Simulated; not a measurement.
Put MgSn6N in R-3 (No. 148): Mg on 3a; Sn on 18f; N on 3b. The guess for MgSn6N was proposed by analogy with related compounds.

All numbers below come from an electronic-structure code, DFT PBE, scalar-relativistic, plane waves, PAW. Cutoff 420 eV, Γ-centred mesh, Gaussian smearing, no spin polarisation.

The zero of energy is the elements' standard structures at the same level (N₂ as a molecule); no fitted shifts are applied. The references include grey tin.

Problem. Predict the relaxed structure.

Solution.

Space group R-3:H (No. 148). a = 6.821 Å, b = 6.821 Å, c = 14.955 Å, α = 90.00°, β = 90.00°, γ = 120.00°
| atom | site | symmetry | x | y | z |
| --- | --- | --- | --- | --- | --- |
| Mg | 3a | -3. | 0.0000 | 0.0000 | 0.0000 |
| Sn | 18f | 1 | 0.9756 | 0.5901 | 0.0942 |
| N | 3b | -3. | 0.3333 | 0.6667 | 0.1667 |

Mg is surrounded by 6 Sn at 3.06 Å; Sn has 1 N at 2.48 Å and 1 Mg at 3.06 Å; N is surrounded by 6 Sn at 2.48 Å. Another local minimum with the same sites may exist.

Problem. Where does its energy lie, and is it a metal?

Solution. The energy over the elements is +0.27 eV/atom. The gap on the 6×6×6 mesh of the 8-atom cell is 0 eV (a metal). A positive value: parting into the elements would lower its energy.

The last run used Gaussian smearing of 0.10 eV. A structure relaxed within its symmetry needn't be a true minimum. Another cell of the same search, in P2/m, lies 0.31 eV/atom lower, so this cell isn't the stable form at this level.

Run times: 3 of the runs behind this (PBE cell relaxation; inputs of 8 atoms) took 35 s to 13 min of wall time each, on one thread of Arm Neoverse V1. Launch command: `dft run input.yaml --threads 1 --pin off --max-ram 2560MiB --backend cpu --events-out ev --progress --plain --runs-dir out`. The hosts were shared, so the times are rough. The program was a development build.
